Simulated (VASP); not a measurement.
Wanted: the native input for a VASP 6.6.1 run.

- Task: single point
- Functional: r2SCAN
- Potentials or basis: VASP PAW PBE potentials, release 64 (P)
- Cutoff: 520 eV
- k mesh: 1 × 1 × 1
- Occupations: gaussian, width 0.02 eV
- Spin: no spin polarisation
- Further INCAR settings: ALGO = Normal; EDIFF = 1e-06

The structure of P4 lies in POSCAR:

```
P
1.0
   12.0000000000      0.0000000000      0.0000000000
    0.0000000000     12.5000000000      0.0000000000
    0.0000000000      0.0000000000     13.0000000000
P
4
Direct
    0.5646300000      0.5620400000      0.5596500000
    0.5646300000      0.4379600000      0.4403500000
    0.4353700000      0.5620400000      0.4403500000
    0.4353700000      0.4379600000      0.5596500000
```

One way to write it, as run:

INCAR

```
PREC     = Accurate       # precision mode
ENCUT    = 520            # plane-wave cutoff, eV
EDIFF    = 1E-6           # SCF threshold, eV
ISMEAR   = 0              # smearing method
SIGMA    = 0.02           # smearing width, eV
LREAL    = F              # projectors in reciprocal space
LASPH    = T              # aspherical terms in the spheres
NELM     = 60             # most SCF steps
ALGO     = Normal         # electronic algorithm
ISIF     = 2              # what is computed and relaxed
LWAVE    = F              # write WAVECAR
LCHARG   = T              # write CHGCAR
METAGGA  = R2SCAN         # meta-GGA
LMIXTAU  = T            
LELF     = T              # ELF
LVHAR    = T
```

KPOINTS

```
regular mesh
0
Gamma
  1 1 1
```

Potentials or basis: VASP PAW PBE potentials, release 64 (P).

Command:

```sh
$ cat potpaw_PBE.64/P/POTCAR > POTCAR
$ mpirun -np 1 vasp_std > vasp.out
```

It gave:

```
Largest force                   : 0.372 eV/Å
Gap between the frontier levels : 5.39 eV
```

Caveat: the PAW data sets were made with another functional, which shifts forces and pressure a little.

It took 8.9 min on 1 thread of Intel(R) Xeon(R) Platinum 8559C (Emerald Rapids), on a shared host, peak memory 1.6 GiB.
